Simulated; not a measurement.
Crystal: CrTe.

```
Cr Te
1.0
     3.55919    0.00000    0.00000
     0.00000    3.55919    0.00000
     0.00000    0.00000    3.55919
Cr Te
1 1
Direct
  0.00000 0.00000 0.00000
  0.50000 0.50000 0.50000
```

The cell comes from a database or a generator and needn't be the stable form of this composition.

Base run:

```yaml
Program: an electronic-structure code
Functional: LDA
Potentials_or_basis: built-in PAW
Cutoff: "420 eV (not typed: the program's choice for these potentials)"
k_mesh: 6 × 6 × 6
Occupations: fermi-dirac, width 0.05 eV
Spin: collinear spin, ferromagnetic start
Starting_moments: "[3.0, 0.0] μB"
Hubbard_terms: Cr d U = 6 eV
```

Its results: band gap on the k mesh none (metal or under the smearing width); pressure 1.4 GPa; net moment 4.28 μB per cell; site moments Cr +4.33; Te -0.34 μB.

The run is repeated on the same cell with these changes: hubbard terms from Cr d U = 6 eV to Cr d U = 4 eV. What comes out?

Band gap on the k mesh none (metal or under the smearing width); pressure -1.0 GPa; net moment 4.18 μB per cell; site moments Cr +4.22; Te -0.32 μB.

Caveats: the magnetic or orbital state may not be the lowest; a cell with one magnetic atom can't hold antiferromagnetic order, which such compounds often take; the PAW data sets come from PBE, with cores solved anew for the run's functional, which leaves a small shift of forces and pressure; the U is typed as a test and isn't derived for this compound; the density of states is complete only up to the lowest level of the last band computed.

Of two timed runs behind this (inputs of 2 atoms), the shorter took 2.6 s of wall time and the longer 2.9 s, on 2 threads of Arm Neoverse V2. Launch command: `dft run input.yaml --threads 2 --pin off --max-ram 5632MiB --backend cpu --events-out ev --progress --plain --runs-dir out`. The hosts were shared, so the times are rough. The program was a development build.
